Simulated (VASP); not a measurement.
# SnTe (Fm-3m) in VASP: further runs, part 2 of 3

VASP 6.6.1.

## Step 3: Single point, HSE06

The input, POSCAR:

```
SnTe
1.0
    0.0000000000      3.1893545765      3.1893545765
    3.1893545765      0.0000000000      3.1893545765
    3.1893545765      3.1893545765      0.0000000000
Sn Te
1 1
Direct
    0.0000000000      0.0000000000      0.0000000000
    0.5000000000      0.5000000000      0.5000000000
```

The input, INCAR.step1:

```
SYSTEM = SnTe
PREC = Accurate ; ENCUT = 400
EDIFF = 1E-5 ; ISMEAR = -1
SIGMA = 0.02 ; LREAL = .False.
LASPH = .True. ; NELM = 120
ALGO = Normal ; ISIF = 2
LWAVE = .True. ; GGA = PE
NBANDS = 17 ; GGA_COMPAT = .False.
```

The input, INCAR.step2:

```
SYSTEM = SnTe
PREC = Accurate ; ENCUT = 400
EDIFF = 1E-6 ; ISMEAR = -1
SIGMA = 0.02 ; LREAL = .False.
LASPH = .True. ; NELM = 120
ALGO = Normal ; ISIF = 2
LWAVE = .False. ; LCHARG = .True.
GGA = PE ; LHFCALC = .True.
HFSCREEN = 0.2079 ; PRECFOCK = Normal
LELF = .True. ; LVHAR = .True.
ISTART = 1 ; NBANDS = 17
GGA_COMPAT = .False.
```

The input, KPOINTS:

```
regular mesh
0
Gamma
  4 4 4
  0 0 0
```

Potentials or basis: VASP PAW PBE potentials, release 64 (Sn_d, Te).

Command:

```bash
cat potpaw_PBE.64/Sn_d/POTCAR potpaw_PBE.64/Te/POTCAR > POTCAR
cp INCAR.step1 INCAR
mpirun -np 1 vasp_std > vasp.out
cp INCAR.step2 INCAR
mpirun -np 1 vasp_std > vasp.out
```

OUTCAR:

```text
SYSTEM = SnTe
   PREC = Accurate
   ENCUT = 400
   EDIFF = 1E-6
   ISMEAR = -1
   LREAL = .False.
   LASPH = .True.
   NELM = 120
   ISIF = 2
   GGA = PE
   LHFCALC = .True.
   HFSCREEN = 0.2079
   PRECFOCK = Normal
   ISTART = 1

 ion  position               nearest neighbor table
   1  0.000  0.000  0.000-   2 3.19   2 3.19   2 3.19   2 3.19   2 3.19   2 3.19
   2  0.500  0.500  0.500-   1 3.19   1 3.19   1 3.19   1 3.19   1 3.19   1 3.19

  LATTYP: Found a face centered cubic cell.
 ALAT       =     6.3787091530

  Lattice vectors:

 A1 = (   0.0000000000,   3.1893545765,   3.1893545765)
 A2 = (   3.1893545765,   0.0000000000,   3.1893545765)
 A3 = (   3.1893545765,   3.1893545765,   0.0000000000)

Analysis of symmetry for initial positions (statically):
=====================================================================
 Subroutine PRICEL returns:
 Original cell was already a primitive cell.

 Routine SETGRP: Setting up the symmetry group for a
 face centered cubic supercell.

 Subroutine GETGRP returns: Found 48 space group operations
 (whereof 48 operations were pure point group operations)
 out of a pool of 48 trial point group operations.

The static configuration has the point symmetry O_h .

Analysis of symmetry for dynamics (positions and initial velocities):
=====================================================================
 Subroutine PRICEL returns:
 Original cell was already a primitive cell.

 Routine SETGRP: Setting up the symmetry group for a
 face centered cubic supercell.

 Subroutine GETGRP returns: Found 48 space group operations
 (whereof 48 operations were pure point group operations)
 out of a pool of 48 trial point group operations.

The dynamic configuration has the point symmetry O_h .

 Subroutine INISYM returns: Found 48 space group operations
 (whereof 48 operations are pure point group operations),
 and found     1 'primitive' translations

----------------------------------------------------------------------------------------

                                     Primitive cell

  volume of cell :      64.8841

  direct lattice vectors                    reciprocal lattice vectors
     0.000000000  3.189354576  3.189354576    -0.156771531  0.156771531  0.156771531
     3.189354576  0.000000000  3.189354576     0.156771531 -0.156771531  0.156771531
     3.189354576  3.189354576  0.000000000     0.156771531  0.156771531 -0.156771531

  length of vectors
     4.510428497  4.510428497  4.510428497     0.271536257  0.271536257  0.271536257

  position of ions in fractional coordinates (direct lattice)
     0.000000000  0.000000000  0.000000000
     0.500000000  0.500000000  0.500000000

  ion indices of the primitive-cell ions
   primitive index   ion index
                 1           1
                 2           2

----------------------------------------------------------------------------------------

 KPOINTS: regular mesh

Automatic generation of k-mesh.
[... 23 lines left out ...]
  0.000000  0.000000  0.000000      1.000000
  0.250000  0.000000  0.000000      8.000000
  0.500000  0.000000  0.000000      4.000000
  0.250000  0.250000  0.000000      6.000000
  0.500000  0.250000  0.000000     24.000000
 -0.250000  0.250000  0.000000     12.000000
  0.500000  0.500000  0.000000      3.000000
 -0.250000  0.500000  0.250000      6.000000
   k-points           NKPTS =      8   k-points in BZ     NKDIM =     64   number of bands    NBANDS=     17
   number of dos      NEDOS =    301   number of ions     NIONS =      2
   total plane-waves  NPLWV =  27000
   dimension x,y,z NGX =    30 NGY =   30 NGZ =   30
   dimension x,y,z NGXF=    60 NGYF=   60 NGZF=   60
   ions per type =               1   1
   NGX,Y,Z   is equivalent  to a cutoff of  11.06, 11.06, 11.06 a.u.
   NGXF,Y,Z  is equivalent  to a cutoff of  22.11, 22.11, 22.11 a.u.
 SYSTEM =  SnTe
   PREC   = accura    normal or accurate (medium, high low for compatibility)
   ISTART =      1    job   : 0-new  1-cont  2-samecut
   ICHARG =      0    charge: 1-file 2-atom 10-const
   ISPIN  =      1    spin polarized calculation?
   LNONCOLLINEAR =      F non collinear calculations
   LSORBIT =      F    spin-orbit coupling
   LASPH  =      T    aspherical Exc in radial PAW
   ENCUT  =  400.0 eV  29.40 Ry    5.42 a.u.   7.36  7.36  7.36*2*pi/ulx,y,z
   NELM   =    120;   NELMIN=  2; NELMDL=  0     # of ELM steps
   EDIFF  = 0.1E-05   stopping-criterion for ELM
   LREAL  =      F    real-space projection
   EDIFFG = 0.1E-04   stopping-criterion for IOM
   NSW    =      0    number of steps for IOM
   IBRION =     -1    ionic relax: 0-MD 1-quasi-New 2-CG
   NFREE  =      0    steps in history (QN), initial steepest desc. (CG)
   ISIF   =      2    stress and relaxation
   ISYM   =      3    0-nonsym 1-usesym 2-fastsym
   POTIM  = 0.5000    time-step for ionic-motion
   TEBEG  =    0.0;   TEEND  =   0.0 temperature during run
   PSTRESS=    0.0 pullay stress
   NELECT =      20.0000    total number of electrons
   NUPDOWN=      -1.0000    fix difference up-down
   EMIN   =  10.00;   EMAX   =-10.00  energy-range for DOS
   EFERMI =   0.00;   METHOD = LEGACY
   ISMEAR =    -1;   SIGMA  =   0.02  broadening in eV -4-tet -1-fermi 0-gaus
   EFERMI_NEDOS =   21; number of points for ismear=-14 and -15
   IALGO  =     38    algorithm
   IMIX   =      1    mixing-type and parameters
     AMIX     =   0.40;   BMIX     =  1.00
     AMIX_MAG =   1.60;   BMIX_MAG =  1.00
  volume/ion in A,a.u.               =      32.44       218.93
  Fermi-wavevector in a.u.,A,eV,Ry     =   1.105873  2.089797 16.639322  1.222956
  Thomas-Fermi vector in A             =   2.242366
   LORBIT       =      0    0 simple, 1 ext, 2 COOP (PROOUT), +10 PAW based schemes
   GGA     = PE    functional components
   LHFCALC =     T    Hartree Fock is set to
   PRECFOCK=normal    Normal, Fast or Accurate (Low or Medium for compatibility)
   ENCUT4O =  -1.0   cutoff for four orbital integrals eV
   NKREDX  =     1    reduce k-point grid by
   NKREDY  =     1    reduce k-point grid by
   NKREDZ  =     1    reduce k-point grid by
   AEXX    =    0.2500 exact exchange contribution
   HFSCREEN=    0.2079 screening length (either q_TF or 0.3 A-1)
   HFSCREENC=   0.2079 screening length for correlation (either q_TF or 0.3 A-1)
   ENCUTFOCK=  -1.0 apply spherical cutoff to Coloumb kernel
   IVDW    =     0    specifies the selected vdW correction
   LEPSILON=     F    determine dielectric tensor
   LRPA    =     F    only Hartree local field effects (RPA)
 non-spin polarized calculation
  energy-cutoff  :      400.00
  volume of cell :       64.88
 maximum number of plane-waves:      1243
 NGX is ok and might be reduce to    30

 number of electron      19.9999985 magnetization

 Free energy of the ion-electron system (eV)
  ---------------------------------------------------
  ext. energy  EPLUGINS =         0.00000000
  ---------------------------------------------------
  free energy    TOTEN  =        -9.02064559 eV

  energy without entropy =       -9.02048447  energy(sigma->0) =       -9.02056503

 E-fermi :   6.4989     XC(G=0):  -7.7960

 val. band max:        6.3935490347   @ k =   0.5000   0.0000   0.0000
 cond. band min:       6.6041628912   @ k =   0.5000   0.0000   0.0000
 fundamental gap:      0.2106138565
 Fermi energy:         6.4988559644

 k-point     1 :       0.0000    0.0000    0.0000
  band No.  band energies     occupation
      1     -17.9025      2.00000
      2     -17.9025      2.00000
      3     -17.8926      2.00000
      4     -17.8926      2.00000
      5     -17.8926      2.00000
      6      -7.5692      2.00000
[... 137 lines left out ...]
      4     -17.8897      2.00000
      5     -17.8833      2.00000
      6      -5.8102      2.00000
[... 9 lines left out ...]
     16      17.2397      0.00000
     17      17.8955      0.00000

------------------------ aborting loop because EDIFF is reached ----------------------------------------

  FORCE on cell =-STRESS in cart. coord.  units (eV):
  Direction    XX          YY          ZZ          XY          YZ          ZX
  --------------------------------------------------------------------------------------
  -------------------------------------------------------------------------------------
  Total       -0.2087996     -0.2087996     -0.2087996     -0.0000000      0.0000000      0.0000000
  in kB       -5.1558682     -5.1558682     -5.1558682     -0.0000000      0.0000000      0.0000000
  external PRESSURE =      -5.1558682 kB  Pullay stress =       0.0000000 kB

 VOLUME and BASIS-vectors are now :
 -----------------------------------------------------------------------------
  energy-cutoff  :      400.00
  volume of cell :       64.88
      direct lattice vectors                 reciprocal lattice vectors
     0.000000000  3.189354576  3.189354576    -0.156771531  0.156771531  0.156771531
     3.189354576  0.000000000  3.189354576     0.156771531 -0.156771531  0.156771531
     3.189354576  3.189354576  0.000000000     0.156771531  0.156771531 -0.156771531

 POSITION                                       TOTAL-FORCE (eV/Angst)
 -----------------------------------------------------------------------------------
      0.00000      0.00000      0.00000         0.000000      0.000000      0.000000
      3.18935      3.18935      3.18935        -0.000000     -0.000000     -0.000000
 -----------------------------------------------------------------------------------
    total drift:                                0.000000     -0.000000     -0.000000

  FREE ENERGIE OF THE ION-ELECTRON SYSTEM (eV)
  ---------------------------------------------------
  free  energy   TOTEN  =        -9.0206455857 eV

  energy  without entropy=       -9.0204844675  energy(sigma->0) =       -9.02056503
```

It took 7.8 min on 1 thread of Intel Xeon 8481C, shared host; peak memory 0.28 GiB.

What came out:

```yaml
Free_energy: -9.0206 eV
Pressure: -0.5 GPa
Band_gap_on_the_k_mesh: 0.21 eV
```

Caveat: the k points lie up to 0.43 Å⁻¹ apart; the PAW data sets were made with another functional, which shifts forces and pressure a little; spin-orbit coupling is left out, which moves the levels of the heavy elements. A k mesh can miss the band edges.

(Part 2 of 3 ends here.)
